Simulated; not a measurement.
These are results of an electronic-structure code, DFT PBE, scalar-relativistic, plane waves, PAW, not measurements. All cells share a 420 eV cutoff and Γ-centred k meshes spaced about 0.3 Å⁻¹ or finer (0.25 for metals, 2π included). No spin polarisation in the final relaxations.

Temperature and zero-point effects are left out. All come from trial cells, and lower structures may exist.

**Question.** Order these relaxed structures of LiTa3O4 by energy, lowest first, with the energy over the lowest of them.
A.

```
CELL_PARAMETERS angstrom
1.41526 0.81710 12.01835
-1.41526 0.81710 12.01835
0.00000 -1.63420 12.01835
ATOMIC_POSITIONS crystal
Li 0.00000 0.00000 0.00000
Ta 0.74234 0.74234 0.74234
Ta 0.50000 0.50000 0.50000
Ta 0.25766 0.25766 0.25766
O 0.36966 0.36966 0.36966
O 0.12320 0.12320 0.12320
O 0.63034 0.63034 0.63034
O 0.87680 0.87680 0.87680
```

B.

```
CELL_PARAMETERS angstrom
2.76863 -6.01431 0.00000
2.76863 6.01431 0.00000
0.00000 0.00000 2.98816
ATOMIC_POSITIONS crystal
Li 0.00000 0.00000 0.50000
Ta 0.24612 0.75388 0.00000
Ta 0.75388 0.24612 0.00000
Ta 0.50000 0.50000 0.00000
O 0.35503 0.12458 0.00000
O 0.87542 0.64497 0.00000
O 0.12458 0.35503 0.00000
O 0.64497 0.87542 0.00000
```

C.

```
CELL_PARAMETERS angstrom
2.89356 0.00000 0.00000
-1.44678 2.50590 0.00000
0.00000 0.00000 24.67844
ATOMIC_POSITIONS crystal
Li 0.00000 0.00000 0.50000
Li 0.00000 0.00000 0.00000
Ta 0.33333 0.66667 0.75000
Ta 0.33333 0.66667 0.60768
Ta 0.66667 0.33333 0.39232
Ta 0.66667 0.33333 0.25000
Ta 0.33333 0.66667 0.89232
Ta 0.66667 0.33333 0.10768
O 0.66667 0.33333 0.66122
O 0.66667 0.33333 0.83878
O 0.33333 0.66667 0.44713
O 0.66667 0.33333 0.55287
O 0.33333 0.66667 0.33878
O 0.33333 0.66667 0.16122
O 0.33333 0.66667 0.05287
O 0.66667 0.33333 0.94713
```

D.

```
CELL_PARAMETERS angstrom
2.98024 0.00000 0.00000
-1.49012 2.58097 0.00000
0.00000 0.00000 12.72017
ATOMIC_POSITIONS crystal
Li 0.00000 0.00000 0.75296
Ta 0.00000 0.00000 0.27299
Ta 0.33333 0.66667 0.00593
Ta 0.33333 0.66667 0.54179
O 0.00000 0.00000 0.90458
O 0.00000 0.00000 0.43063
O 0.33333 0.66667 0.68547
O 0.33333 0.66667 0.16565
```

**Answer.** D (0 meV/atom), C (22 meV/atom), B (58 meV/atom), A (80 meV/atom). Forms: D P3m1; C P6_3/mmc; B Cmmm; A R-3m. Counting O atoms around Li and Ta (those within 1.25 times the shortest such distance or 1.15 times the sum of covalent radii; a plus sign parts nearer from farther groups; the shortest distance is added where it is long for a bond; a slash parts the counts of unlike sites): D has Li 4, Ta 1+3/4; C has Li 6, Ta 6; B has Li 8 from 2.4 Å, Ta 4; A has Li 6, Ta 3+3/6.

These runs have no spin–orbit coupling, which can matter for Ta. A magnetic state wasn't ruled out in cells without spin, among them P3m1, P6_3/mmc. Cells relaxed within their symmetry can be saddle points. Some structure types and database cells were kept out of the candidates from the start, so a known form may be missing.

Run times: 8 of the runs behind this (PBE cell relaxation; inputs of 8 to 16 atoms) took 61 s to 4.2 min of wall time each (median 2.6 min), on one thread of Intel Xeon at 2.7 GHz. Launch command: `dft run input.yaml --threads 1 --pin off --max-ram 2560MiB --backend cpu --events-out ev --progress --plain --runs-dir out`. The hosts were shared, so the times are rough. The program was a development build.
